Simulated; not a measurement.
**CuO: density of states with LDA**

Crystal: CuO.

```
Cu O
1.0
     3.28802    0.00000    0.00000
    -1.64401    2.84751    0.00000
     0.00000    0.00000    5.38502
Cu O
2 2
Direct
  0.66667 0.33333 0.00000
  0.33333 0.66667 0.50000
  0.66667 0.33333 0.62520
  0.33333 0.66667 0.12520
```

Measurements of this composition are mostly on another form, of space group No. 15.

| Item | Value |
| --- | --- |
| Program | unnamed code |
| Task | density of states |
| Functional | LDA |
| Potentials or basis | built-in PAW |
| Cutoff | 420 eV (not typed: the program's choice for these potentials) |
| k mesh | 9 × 9 × 5 |
| Occupations | fermi-dirac, width 0.05 eV |
| Spin | no spin polarisation |

| Item | Value |
| --- | --- |
| Pressure | -20.2 GPa |
| Largest force | 0.066 eV/Å |
| Band gap on the k mesh | none (metal or under the smearing width) |
| Density of states at the Fermi level | 6.38 states/eV per cell |

Forces in eV/Å, atoms in the order of the input:
```
Cu   0.000  0.000 -0.066
Cu   0.000  0.000 -0.066
O    0.000  0.000  0.066
O    0.000  0.000  0.066
```

Stress tensor (GPa, compression positive):
```
-20.68   0.00   0.00
  0.00 -20.68   0.00
  0.00   0.00 -19.37
```

Levels at points of the mesh, in eV from the Fermi level:
| k point | band 21 | band 22 | band 23 | band 24 | band 25 | band 26 | band 27 | band 28 | band 29 | band 30 |
| --- | --- | --- | --- | --- | --- | --- | --- | --- | --- | --- |
| (0.00, 0.00, 0.00) | -1.61 | 0.03 | 0.03 | 0.64 | 0.75 | 0.75 | 0.86 | 5.50 | 7.58 | 13.26 |

States per cell in windows of 1 eV (zero at the Fermi level; states under -8 eV left out):
```csv
from (eV),total
-8.0,0.00
-7.0,0.00
-6.0,3.31
-5.0,7.17
-4.0,1.52
-3.0,1.77
-2.0,10.35
-1.0,6.24
0.0,1.64
1.0,0.06
2.0,0.20
3.0,0.37
4.0,0.60
5.0,1.03
6.0,1.10
7.0,1.16
```

Run time: 6.7 s on 2 threads of Arm Neoverse V2, with other jobs on the host, peak memory 0.38 GiB.

Caveat: so large a pressure means that the cell lies far from this level's equilibrium, or that cutoff or potentials fall short; the pressure holds a Pulay correction of +0.8 GPa for the finite cutoff; the run has no spin polarisation; semilocal functionals often make such compounds metallic where correlation or magnetic order opens a gap, which also shifts bond lengths; the PAW data sets come from PBE, with cores solved anew for the run's functional, which leaves a small shift of forces and pressure. With open d or f shells a metallic result of LDA can be an artefact of self-interaction; +U or a hybrid may open a gap.
